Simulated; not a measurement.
**Calculated with an electronic-structure code: CaAg2Ge2, settings compared**

Launch command:

```bash
dft run input.yaml --threads 1 --pin off --max-ram 2560MiB --backend cpu --events-out ev --progress --plain --runs-dir out
```

input.yaml:

```yaml
crystal:
  lattice:
    - [-0.031165, 4.349837, -0.034026]
    - [4.383862, -0.031165, -0.037086]
    - [2.223156, 2.202281, -5.620124]
  atoms:
    - { symbol: Ag, position: [0.731805, 0.266156, 0.524663] }
    - { symbol: Ag, position: [0.222306, 0.732053, 0.536807] }
    - { symbol: Ge, position: [0.372719, 0.373037, 0.243783] }
    - { symbol: Ge, position: [0.604449, 0.595336, 0.786391] }
    - { symbol: Ca, position: [0.967683, 0.04058, 0.989524] }
kpoints:
  mp_grid: { grid: [5, 5, 3], shift: [0.0, 0.5, 0.5] }
magnetization:
  spin_polarized: false
scf:
  occupations: { method: fermi_dirac, width: 0.011 }
hamiltonian:
  pseudopotentials: { kind: paw }
  xc: r2scan
basis:
  ecutwfc: 500
output:
  forces: true
  stress: true
  eigenvalues: true
```

Origin of the cell: a strained cell with displaced atoms, so it need not be a known compound.

Output of this run (shortened):

```
SCF iter   1: F=—  HF=-25636.657400 eV  Δρ=8.36e-3  dr2=1.01e-1  dr2_τ=7.99e-3
SCF iter   2: F=—  HF=-25636.690852 eV  Δρ=4.08e-3  dr2=3.16e-2  dr2_τ=9.65e-4  defer=93
SCF iter   3: F=—  HF=-25636.686547 eV  Δρ=1.96e-3  dr2=1.02e-2  dr2_τ=1.20e-4  defer=93
SCF iter   4: F=—  HF=-25636.684483 eV  Δρ=6.91e-4  dr2=8.55e-4  dr2_τ=3.55e-5  defer=55
SCF iter   5: F=—  HF=-25636.684391 eV  Δρ=3.04e-4  dr2=1.27e-4  dr2_τ=4.94e-6  defer=55
SCF iter   6: F=—  HF=-25636.684373 eV  Δρ=1.15e-4  dr2=1.84e-5  dr2_τ=8.49e-7  defer=55
SCF iter   7: F=—  HF=-25636.684372 eV  Δρ=3.49e-5  dr2=2.17e-6  dr2_τ=4.29e-8  defer=55
SCF iter   8: F=—  HF=-25636.684372 eV  Δρ=9.36e-6  dr2=1.60e-7  dr2_τ=7.77e-9  defer=55
SCF iter   9: F=-25636.684372 eV  HF=-25636.684372 eV  Δρ=4.02e-6  dr2=2.87e-8  dr2_τ=8.86e-10
SCF 1 converged in 9 iterations: F = -25636.684372 eV  dr2 = 2.87e-8
SCF converged after 9 iterations
Free energy (F): -25636.684372 eV
Harris-Foulkes:  -25636.684372 eV  (|F-HF|=1.38e-8)
Internal energy: -25636.683641 eV  (E = F + TS)
E sigma→0 (E₀):  -25636.684007 eV
Entropy (-TS):   -0.000731 eV (-0.146 meV/atom)
Fermi energy:    11.255864 eV
--- Per-component energies (eV) ---
  E_band       = -1096.197432
  E_kinetic    = 1552.870059
  E_local      = -11616.086063  (includes V_loc(G=0)·N_el)
  E_nonlocal   = 1061.978665
  E_hartree    = 5132.582206
  E_xc         = -631.825621
  E_vxc        = -856.830847  (∫ρ·V_xc dr)
  E_paw        = -12773.448223  (= ΣΔE_a)
  E_vpaw       = -1561.320348  (= ΣTr[D̂ρ^β])
  E_aug_tail   = 0.000149  (compensation charges beyond the density's cutoff)
  E_vtau       = 58.034629  (kinetic-family band-sum trace: ∫τ·v_τ [+ j·A + Jᵃ·Aᵃ] dr)
  E_ewald      = -8359.343995
  E_core_change = -3.410818  (= ΣΔE_core)
  E_smearing   = -0.000731  (= −TS)
  Σ components = -25636.684372   (vs F -25636.684372, Δ=0.00e0)
--- Forces (eV/Å), atoms counted from 1 ---
  atom   1  Ag    -0.662881    -0.089044     0.470766
  atom   2  Ag     0.084901     0.260447     0.600827
  atom   3  Ge     0.184563    -0.081295     0.434621
  atom   4  Ge     0.884328    -0.410175    -1.035630
  atom   5  Ca    -0.490927     0.320050    -0.470433
  max |Σ_I F_I| component: 1.51e-4 eV/Å
--- Stress (GPa, compression-positive) ---
       -0.947259      -0.323851       0.129440
       -0.323851      -0.108195       0.793901
        0.129440       0.793901      -3.572963
  P = ⅓ Tr σ = -1.5428 GPa (-15.428 kbar)
```

The same input was run again with these changes:

1. `scf.occupations.method` fermi_dirac → methfessel_paxton; `scf.occupations.width` 0.011 → 0.15; `kpoints.mp_grid.shift` [0.0, 0.5, 0.5] → [0.5, 0.5, 0.5]; `magnetization` { spin_polarized: false } → { spin_polarized: true } (starts: random); typed moments: Ag1 -2, Ag2 -1, Ge3 4, Ge4 -2, Ca5 1
2. `accuracy` default → high
3. `basis.ecutwfc` 500 → "44.1 Ry"
4. `scf.occupations.width` 0.011 → 0.3

```json
{"run": "base", "end": "converged", "SCF iterations": "9", "P (GPa)": "-1.54", "max force component (eV/Å)": "1.036", "gap on mesh (eV)": "none", "moment (μB)": "–", "ΔE(σ→0) (meV/atom)": "0"}
{"run": "1", "end": "converged", "SCF iterations": "20", "P (GPa)": "-1.52", "max force component (eV/Å)": "1.015", "gap on mesh (eV)": "none", "moment (μB)": "0.00", "ΔE(σ→0) (meV/atom)": "-0.52"}
{"run": "2", "end": "converged", "SCF iterations": "13", "P (GPa)": "-1.54", "max force component (eV/Å)": "1.036", "gap on mesh (eV)": "none", "moment (μB)": "–", "ΔE(σ→0) (meV/atom)": "0.00"}
{"run": "3", "end": "converged", "SCF iterations": "9", "P (GPa)": "-1.54", "max force component (eV/Å)": "1.036", "gap on mesh (eV)": "none", "moment (μB)": "–", "ΔE(σ→0) (meV/atom)": "-1.03"}
{"run": "4", "end": "converged", "SCF iterations": "9", "P (GPa)": "-1.22", "max force component (eV/Å)": "0.974", "gap on mesh (eV)": "–", "moment (μB)": "–", "ΔE(σ→0) (meV/atom)": "0.75"}
```

Energies are compared only where functional, datasets, charge and starting cell are the same.

Not properties of the system: run 4 (too coarse or loose: `scf.occupations.width` = 0.3).

Caveats of the base run: the k mesh is coarse if the cell is a metal.

Run 1: a starting moment was lost.
Run 4: wide smearing.

The base run ran for 87 s on 1 thread of Arm Neoverse N1 (shared host), peak memory 0.62 GiB, from the program's own first density.
